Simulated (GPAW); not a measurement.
# RhO2 (Fm-3m) in GPAW: further runs, part 3 of 3

GPAW 26.7.0. Earlier steps stand in the parts before.

## Step 5: Relaxation of cell and atoms, RPBE

Contents of run.py:

```python
from ase.filters import FrechetCellFilter
from ase.io import read, write
from ase.optimize import BFGS
from gpaw import GPAW, PW

atoms = read('RhO2.xyz')

calc = GPAW(mode=PW(800),
            xc='RPBE',
            kpts={'size': (10, 10, 10), 'gamma': True},
            occupations={'name': 'fermi-dirac', 'width': 0.05},
            nbands=26,
            convergence={'density': 1e-05, 'forces': 0.0001},
            maxiter=150,
            txt='gpaw.txt')
atoms.calc = calc
opt = BFGS(FrechetCellFilter(atoms), trajectory='relax.traj', logfile='-')
done = opt.run(fmax=0.02, steps=60)
calc.write('gs.gpw')
write('result.traj', atoms)
print('Converged:', done)
print('Cell:', atoms.cell.cellpar().round(4))
print('Volume:', round(atoms.get_volume(), 4))
print(atoms.get_scaled_positions().round(5))
```

Contents of RhO2.xyz:

```xyz
3
Lattice="0.0000000000 2.3967611300 2.3967611300 2.3967611300 0.0000000000 2.3967611300 2.3967611300 2.3967611300 0.0000000000" Properties=species:S:1:pos:R:3 pbc="T T T"
Rh     0.0000000000      0.0000000000      0.0000000000
O      1.1983805650      1.1983805650      1.1983805650
O      3.5951416950      3.5951416950      3.5951416950
```

Potentials or basis: the program's PAW data sets (release 1.2.1) made for this functional, pw.

Run with:

```
> OMP_NUM_THREADS=1 python run.py
```

gpaw.txt:

```text
__  _  _
 | _ |_)|_||  |
 |__||  | ||/\| - 26.7.0

Input parameters:
  mode=PW(ecut=800.0),
  convergence={'density': 1e-05, 'forces': 0.0001},
  kpts=MonkhorstPack(size=(10, 10, 10), gamma=True),
  maxiter=150,
  nbands=26,
  occupations=Occupations(name='fermi-dirac', width=0.05),
  xc=XC(name='RPBE')

Diagonalizing LCAO Hamiltonian
Converting LCAO to pw mode

                   O

           O

       Rh

Atoms  # Å, Bohr magnetons
|   | symbol |        x |        y |        z |    initial magnetic moments |
|---|--------|----------|----------|----------|-----------------------------|
| 0 |     Rh | 0.000000 | 0.000000 | 0.000000 | ( 0.0000,  0.0000,  0.0000) |
| 1 |      O | 1.198381 | 1.198381 | 1.198381 | ( 0.0000,  0.0000,  0.0000) |
| 2 |      O | 3.595142 | 3.595142 | 3.595142 | ( 0.0000,  0.0000,  0.0000) |

Unit cell  # Å
| periodic |        x |        y |        z |  lengths |    angles |
|----------|----------|----------|----------|----------|-----------|
|      yes | 0.000000 | 2.396761 | 2.396761 | 3.389532 | 60.000000 |
|      yes | 2.396761 | 0.000000 | 2.396761 | 3.389532 | 60.000000 |
|      yes | 2.396761 | 2.396761 | 0.000000 | 3.389532 | 60.000000 |

Number of symmetries: 48
Symmetry operations  # r_c * U_cc + t_c -> r_c
|    | kind |            matrix            |
|----|------|------------------------------|
|  0 |  σ   |  1, 0, 0,  1, 0,-1,  1,-1, 0 |
|  1 |  C2  |  1, 0, 0,  1,-1, 0,  1, 0,-1 |
|  2 |  E   |  1, 0, 0,  0, 1, 0,  0, 0, 1 |
|  3 |  σ   |  1, 0, 0,  0, 0, 1,  0, 1, 0 |
|  4 |  C4  |  1, 0,-1,  1, 0, 0,  1,-1, 0 |
|  5 |  S6  |  1, 0,-1,  1,-1, 0,  1, 0, 0 |
|  6 |  σ   |  1, 0,-1,  0, 1,-1,  0, 0,-1 |
|  7 |  C3  |  1, 0,-1,  0, 0,-1,  0, 1,-1 |
|  8 |  S6  |  1,-1, 0,  1, 0, 0,  1, 0,-1 |
|  9 |  C4  |  1,-1, 0,  1, 0,-1,  1, 0, 0 |
| 10 |  C3  |  1,-1, 0,  0,-1, 1,  0,-1, 0 |
| 11 |  σ   |  1,-1, 0,  0,-1, 0,  0,-1, 1 |
| 12 |  σ   |  0, 1, 0,  1, 0, 0,  0, 0, 1 |
| 13 |  C4  |  0, 1, 0,  0, 1,-1, -1, 1, 0 |
[... 229 lines left out ...]
Stress tensor  # eV/Ang^3
|         x |         y |         z |
|-----------|-----------|-----------|
| -0.205956 | -0.000000 | -0.000000 |
| -0.000000 | -0.205956 | -0.000000 |
| -0.000000 | -0.000000 | -0.205956 |

Forces  # eV/Ang
|        x |        y |        z |
|----------|----------|----------|
|  0.00000 |  0.00000 |  0.00000 |  # Rh   0
| -0.00000 | -0.00000 |  0.00000 |  # O    1
|  0.00000 |  0.00000 | -0.00000 |  # O    2

Interpolating wave functions to new cell

                   O

           O

       Rh

Atoms  # Å, Bohr magnetons
|   | symbol |        x |        y |        z |    initial magnetic moments |
|---|--------|----------|----------|----------|-----------------------------|
| 0 |     Rh | 0.000000 | 0.000000 | 0.000000 | ( 0.0000,  0.0000,  0.0000) |
| 1 |      O | 1.209217 | 1.209217 | 1.209217 | ( 0.0000,  0.0000,  0.0000) |
| 2 |      O | 3.627651 | 3.627651 | 3.627651 | ( 0.0000,  0.0000,  0.0000) |

Unit cell  # Å
| periodic |        x |        y |        z |  lengths |    angles |
|----------|----------|----------|----------|----------|-----------|
|      yes | 0.000000 | 2.418434 | 2.418434 | 3.420182 | 60.000000 |
|      yes | 2.418434 | 0.000000 | 2.418434 | 3.420182 | 60.000000 |
|      yes | 2.418434 | 2.418434 | 0.000000 | 3.420182 | 60.000000 |

Number of symmetries: 48
Symmetry operations  # r_c * U_cc + t_c -> r_c
|    | kind |            matrix            |
|----|------|------------------------------|
|  0 |  σ   |  1, 0, 0,  1, 0,-1,  1,-1, 0 |
|  1 |  C2  |  1, 0, 0,  1,-1, 0,  1, 0,-1 |
|  2 |  E   |  1, 0, 0,  0, 1, 0,  0, 0, 1 |
|  3 |  σ   |  1, 0, 0,  0, 0, 1,  0, 1, 0 |
|  4 |  C4  |  1, 0,-1,  1, 0, 0,  1,-1, 0 |
|  5 |  S6  |  1, 0,-1,  1,-1, 0,  1, 0, 0 |
|  6 |  σ   |  1, 0,-1,  0, 1,-1,  0, 0,-1 |
|  7 |  C3  |  1, 0,-1,  0, 0,-1,  0, 1,-1 |
|  8 |  S6  |  1,-1, 0,  1, 0, 0,  1, 0,-1 |
|  9 |  C4  |  1,-1, 0,  1, 0,-1,  1, 0, 0 |
| 10 |  C3  |  1,-1, 0,  0,-1, 1,  0,-1, 0 |
| 11 |  σ   |  1,-1, 0,  0,-1, 0,  0,-1, 1 |
| 12 |  σ   |  0, 1, 0,  1, 0, 0,  0, 0, 1 |
| 13 |  C4  |  0, 1, 0,  0, 1,-1, -1, 1, 0 |
[... 228 lines left out ...]
Stress tensor  # eV/Ang^3
|         x |         y |         z |
|-----------|-----------|-----------|
| -0.145968 |  0.000000 |  0.000000 |
|  0.000000 | -0.145968 | -0.000000 |
|  0.000000 | -0.000000 | -0.145968 |

Forces  # eV/Ang
|       x |        y |       z |
|---------|----------|---------|
| 0.00000 |  0.00000 | 0.00000 |  # Rh   0
| 0.00000 | -0.00000 | 0.00000 |  # O    1
| 0.00000 | -0.00000 | 0.00000 |  # O    2

Interpolating wave functions to new cell

                   O

           O

       Rh

Atoms  # Å, Bohr magnetons
|   | symbol |        x |        y |        z |    initial magnetic moments |
|---|--------|----------|----------|----------|-----------------------------|
| 0 |     Rh | 0.000000 | 0.000000 | 0.000000 | ( 0.0000,  0.0000,  0.0000) |
| 1 |      O | 1.238725 | 1.238725 | 1.238725 | ( 0.0000,  0.0000,  0.0000) |
| 2 |      O | 3.716175 | 3.716175 | 3.716175 | ( 0.0000,  0.0000,  0.0000) |

Unit cell  # Å
| periodic |         x |         y |        z |  lengths |    angles |
|----------|-----------|-----------|----------|----------|-----------|
|      yes | -0.000000 |  2.477450 | 2.477450 | 3.503644 | 60.000000 |
|      yes |  2.477450 | -0.000000 | 2.477450 | 3.503644 | 60.000000 |
|      yes |  2.477450 |  2.477450 | 0.000000 | 3.503644 | 60.000000 |

Number of symmetries: 48
Symmetry operations  # r_c * U_cc + t_c -> r_c
|    | kind |            matrix            |
|----|------|------------------------------|
|  0 |  σ   |  1, 0, 0,  1, 0,-1,  1,-1, 0 |
|  1 |  C2  |  1, 0, 0,  1,-1, 0,  1, 0,-1 |
|  2 |  E   |  1, 0, 0,  0, 1, 0,  0, 0, 1 |
|  3 |  σ   |  1, 0, 0,  0, 0, 1,  0, 1, 0 |
|  4 |  C4  |  1, 0,-1,  1, 0, 0,  1,-1, 0 |
|  5 |  S6  |  1, 0,-1,  1,-1, 0,  1, 0, 0 |
|  6 |  σ   |  1, 0,-1,  0, 1,-1,  0, 0,-1 |
|  7 |  C3  |  1, 0,-1,  0, 0,-1,  0, 1,-1 |
|  8 |  S6  |  1,-1, 0,  1, 0, 0,  1, 0,-1 |
|  9 |  C4  |  1,-1, 0,  1, 0,-1,  1, 0, 0 |
| 10 |  C3  |  1,-1, 0,  0,-1, 1,  0,-1, 0 |
| 11 |  σ   |  1,-1, 0,  0,-1, 0,  0,-1, 1 |
| 12 |  σ   |  0, 1, 0,  1, 0, 0,  0, 0, 1 |
| 13 |  C4  |  0, 1, 0,  0, 1,-1, -1, 1, 0 |
[... 228 lines left out ...]
Stress tensor  # eV/Ang^3
|         x |         y |         z |
|-----------|-----------|-----------|
| -0.016675 |  0.000000 |  0.000000 |
|  0.000000 | -0.016675 |  0.000000 |
|  0.000000 |  0.000000 | -0.016675 |

Forces  # eV/Ang
|        x |        y |        z |
|----------|----------|----------|
| -0.00000 |  0.00000 |  0.00000 |  # Rh   0
|  0.00000 |  0.00000 |  0.00000 |  # O    1
| -0.00000 | -0.00000 | -0.00000 |  # O    2

Interpolating wave functions to new cell

                   O

           O

       Rh

Atoms  # Å, Bohr magnetons
|   | symbol |        x |        y |        z |    initial magnetic moments |
|---|--------|----------|----------|----------|-----------------------------|
| 0 |     Rh | 0.000000 | 0.000000 | 0.000000 | ( 0.0000,  0.0000,  0.0000) |
| 1 |      O | 1.242913 | 1.242913 | 1.242913 | ( 0.0000,  0.0000,  0.0000) |
| 2 |      O | 3.728740 | 3.728740 | 3.728740 | ( 0.0000,  0.0000,  0.0000) |

Unit cell  # Å
| periodic |         x |        y |         z |  lengths |    angles |
|----------|-----------|----------|-----------|----------|-----------|
|      yes | -0.000000 | 2.485827 |  2.485827 | 3.515490 | 60.000000 |
|      yes |  2.485827 | 0.000000 |  2.485827 | 3.515490 | 60.000000 |
|      yes |  2.485827 | 2.485827 | -0.000000 | 3.515490 | 60.000000 |

Number of symmetries: 48
Symmetry operations  # r_c * U_cc + t_c -> r_c
|    | kind |            matrix            |
|----|------|------------------------------|
|  0 |  σ   |  1, 0, 0,  1, 0,-1,  1,-1, 0 |
|  1 |  C2  |  1, 0, 0,  1,-1, 0,  1, 0,-1 |
|  2 |  E   |  1, 0, 0,  0, 1, 0,  0, 0, 1 |
|  3 |  σ   |  1, 0, 0,  0, 0, 1,  0, 1, 0 |
|  4 |  C4  |  1, 0,-1,  1, 0, 0,  1,-1, 0 |
|  5 |  S6  |  1, 0,-1,  1,-1, 0,  1, 0, 0 |
|  6 |  σ   |  1, 0,-1,  0, 1,-1,  0, 0,-1 |
|  7 |  C3  |  1, 0,-1,  0, 0,-1,  0, 1,-1 |
|  8 |  S6  |  1,-1, 0,  1, 0, 0,  1, 0,-1 |
|  9 |  C4  |  1,-1, 0,  1, 0,-1,  1, 0, 0 |
| 10 |  C3  |  1,-1, 0,  0,-1, 1,  0,-1, 0 |
| 11 |  σ   |  1,-1, 0,  0,-1, 0,  0,-1, 1 |
| 12 |  σ   |  0, 1, 0,  1, 0, 0,  0, 0, 1 |
| 13 |  C4  |  0, 1, 0,  0, 1,-1, -1, 1, 0 |
[... 227 lines left out ...]
Stress tensor  # eV/Ang^3
|         x |         y |         z |
|-----------|-----------|-----------|
| -0.001840 |  0.000000 |  0.000000 |
|  0.000000 | -0.001840 | -0.000000 |
|  0.000000 | -0.000000 | -0.001840 |

Forces  # eV/Ang
|        x |        y |       z |
|----------|----------|---------|
| -0.00000 | -0.00000 | 0.00000 |  # Rh   0
|  0.00000 | -0.00000 | 0.00000 |  # O    1
|  0.00000 | -0.00000 | 0.00000 |  # O    2

# Writing to gs.gpw (mode='')
```

Run time: 2.3 min. Hardware: 1 thread of Arm Neoverse V2, shared host; peak memory 0.26 GiB.

Results:

```
Free energy                            : -17.6054 eV
Relaxed volume                         : 10.24 Å³/atom
Relaxed cell                           : a = 3.515 Å, b = 3.515 Å, c = 3.515 Å, α = 60.00°, β = 60.00°, γ = 60.00°
Space group after relaxing (to 0.05 Å) : Fm-3m (No. 225)
Energy gained by relaxing              : 100.7 meV/atom
Ionic steps                            : 4
Pressure after relaxing                : 0.3 GPa
Band gap on the k mesh                 : none (metal or under the smearing width)
```

Step by step:
```csv
step,energy change (eV),largest force (eV/Å),pressure (GPa),volume (Å³)
1,0.0000,0.0000,33.00,27.54
2,-0.1330,0.0000,23.39,28.29
3,-0.2988,0.0000,2.67,30.41
4,-0.3020,0.0000,0.29,30.72
```

Final structure:
```
CELL_PARAMETERS angstrom
0.00000 2.48583 2.48583
2.48583 0.00000 2.48583
2.48583 2.48583 0.00000
ATOMIC_POSITIONS crystal
Rh 0.00000 0.00000 0.00000
O 0.25000 0.25000 0.25000
O 0.75000 0.75000 0.75000
```

Caveat: the real-space grid changes only in steps as the cell moves; an odd number of electrons without spin polarisation forces a metal; a magnetic or distorted state may lie lower.

## Step 6: The runs side by side

| level | potentials or basis | gap on the mesh (eV) | pressure (GPa) | relaxed volume (Å³/atom) |
| --- | --- | --- | --- | --- |
| LDA | the program's PAW data sets (release 1.2.1) made for this functional, pw | none | 0.1 | 9.31 |
| PBE | GPAW PAW data sets (gpaw-data 1.2.1), pw | none | 0.1 | 9.98 |
| PBEsol | PAW data sets generated in the run's folder for this functional, pw | none | 0.0 | 9.61 |
| RPBE | the program's PAW data sets (release 1.2.1) made for this functional, pw | none | 0.3 | 10.24 |

Alike in all rows: task relaxation of cell and atoms; no spin polarisation; cell relaxed; k mesh 10 × 10 × 10; cutoff (eV) 800; smearing fermi-dirac 0.05 eV.

Caveats: the real-space grid changes only in steps as the cell moves; an odd number of electrons without spin polarisation forces a metal; a magnetic or distorted state may lie lower.

Total energies depend on the potentials used, so only differences within one code and one set of settings carry meaning.
